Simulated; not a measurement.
## Cr, dhcp: geometry optimisation

Computed with an electronic-structure code, DFT, PBE, plane waves (420 eV) with PAW, scalar-relativistic.

k-point mesh 14×14×4, Fermi-Dirac smearing 0.1 eV, no spin polarisation. Cell and atoms relax.

Starting structure:

```yaml
crystal:
  lattice:
    - [2.569259227, 0.0, 0.0]
    - [-1.2846296135, 2.2250437595, 0.0]
    - [0.0, 0.0, 8.3912006354]
  atoms:
    - { symbol: Cr, position: [0.0, 0.0, 0.0] }
    - { symbol: Cr, position: [0.0, 0.0, 0.5] }
    - { symbol: Cr, position: [0.3333333333, 0.6666666667, 0.25] }
    - { symbol: Cr, position: [0.6666666667, 0.3333333333, 0.75] }
hamiltonian:
  xc: pbe
  pseudopotentials:
    kind: paw
    paw:
      Cr: "pseudopotentials/Cr.paw"
basis:
  ecutwfc: 420
  fft_grid_basis: typed
kpoints:
  mp_grid: { grid: [14, 14, 4], shift: [0, 0, 0] }
magnetization:
  spin_polarized: false
scf:
  occupations: { method: fermi_dirac, width: 0.1 }
relax:
  max_steps: 60
  f_tol: 0.01
  cell: {}
```

Problem. The pressure at the start is -1.8 GPa. By how much does the volume change?

Solution. From 11.99 to 11.91 Å³ per atom, -0.7 %. The final cell has a = 2.502 Å, c = 8.788 Å (c/a = 3.512).

Problem. How much energy does the relaxation gain?

Solution. 18.5 meV per atom.

Path of the relaxation (the plane waves are chosen anew near the end, which can shift the energy a little):

```csv
step,E − E(final) (meV/atom),V (Å³/atom),P (GPa),max force (eV/Å)
0,18.53,11.993,-1.82,0.000
1,13.97,11.909,-0.24,0.000
2,5.27,11.814,1.69,0.000
3,0.41,11.863,0.93,0.000
4,0.23,11.913,-0.11,0.000
5,0.22,11.907,0.00,0.000
6,0.01,11.907,0.08,0.000
7,0.00,11.911,0.00,0.000
8,0.00,11.911,0.00,0.000
```

Spin polarisation is off here; a magnetic state may lie lower.

The PBE relaxation behind this (4 atoms in its input) took 94 s of wall time on one thread (processor not recorded). The program was a development build.
